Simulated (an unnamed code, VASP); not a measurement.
**One calculation of MgSe, two programs**

```xyz
2
Lattice="0.0000 2.9979 2.9979 2.9979 0.0000 2.9979 2.9979 2.9979 0.0000" Properties=species:S:1:pos:R:3 pbc="T T T"
Mg    0.0000    0.0000    0.0000
Se    1.4990    1.4990    1.4990
```

Alike in both runs: task electric field gradients; functional PBE; k mesh 10 × 10 × 10; occupations fermi-dirac, width 0.03 eV; no spin polarisation.

|  | VASP | unnamed code |
| --- | --- | --- |
| version | VASP 6.6.1 | unnamed code |
| potentials or method | VASP PAW PBE potentials, release 64 (Mg, Se) | PAW with the unnamed code's default frozen-core files, scalar-relativistic |
| plane-wave cutoff (eV) | 520 | 420 |
| valence electrons in the cell | 8 | 26 |

|  | VASP | unnamed code | unnamed code less VASP |
| --- | --- | --- | --- |
| gap on the k mesh at the Fermi level (eV) | 2.53 | 2.54 | +0.008 |
| pressure (GPa) | -0.1 | 0.0 | +0.06 |
| Vzz of the field gradient on the site that differs most (V/Å²) | 0.0 | 0.0 | 0.00 |

The two sets of potentials don't hold the same shells in valence.

PBE gaps usually lie below the measured ones, often by a third to a half.

Cost of the runs:

|  | VASP | unnamed code |
| --- | --- | --- |
| wall time | not given | 19 s |
| run on | 1 core | 1 thread |
| processor | Intel Xeon 6975P-C (Granite Rapids) | Arm Neoverse V2 |
| launch command | `mpirun -np 1 vasp_std > vasp.out` | `dft run input.yaml --threads 1 --pin off --max-ram 2048MiB --backend cpu --events-out ev --progress --plain --runs-dir out` |

Each run was timed once on a host shared with other jobs, which can slow it. A run may also have computed things that aren't shown. The unnamed code was a development build.
